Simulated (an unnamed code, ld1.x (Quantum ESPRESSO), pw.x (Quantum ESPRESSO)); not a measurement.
**Equation-of-state test of one TM potential (P (Z = 15))**

ld1.x (Quantum ESPRESSO) 7.5 input, shortened:

```
&input
   title='P', zed=15., rel=1, dft='PBE', iswitch=3,
   config='[Ne] 3s2 3p3 3d-2'
 /
 &inputp
   pseudotype=2, tm=.true., lloc=0,
   nlcc=.true., new_core_ps=.true.
 /
3
3P  2  1   3.00   0.00  1.80  1.80  0.0
3D  3  2  -2.00   0.20  1.55  1.55  0.0
3S  1  0   2.00   0.00  1.50  1.50  0.0
 &test
   configts(1)='3s2 3p3'
 /
```

Crystal test: diamond P in pw.x 7.5, no spin, 8³ k-points, Fermi–Dirac smearing 0.01 Ry, cutoffs 60/240 Ry. The reference is all-electron LAPW (unnamed code) with the same functional, mesh and smearing; V0 and B0 come from Birch–Murnaghan fits to the pressures at five volumes. Errors are pseudo minus all-electron; Δ is the rms difference of the E(V) curves that follow from these fits, minima aligned, over ±6 % about the mean V0. Mesh and smearing are coarse, so the numbers serve the comparison and aren't converged zero-temperature values; the lattice is a test structure that the element need not adopt.

```tsv
V (Å³/atom)	P all-electron (GPa)	P pseudo (GPa)
19.902	1.99	1.78
20.425	0.85	0.65
20.949	-0.21	-0.41
21.473	-1.21	-1.40
21.996	-2.14	-2.33
```

All-electron: a0 = 5.504 Å (V0 = 20.84 Å³/atom), B0 = 41.6 GPa.

Pseudopotential: mean pressure error (GPa): -0.19; a0 (Å): 5.495; a0 error (%): -0.15; B0 error (%): +0.0; Δ (meV/atom): 0.9.

Task: At the middle volume, how do free energy and pressure move when the wave cutoff is lowered (ecutrho kept at four times it)?

Result:

| cutoff (Ry) | shift of F (meV/atom) | shift of P (GPa) |
| --- | --- | --- |
| 27 | +101.6 | +1.17 |
| 36 | +62.7 | -1.30 |
| 48 | +6.4 | -0.30 |

The 8 pw.x runs together took about 61 s on one core of a shared server CPU.
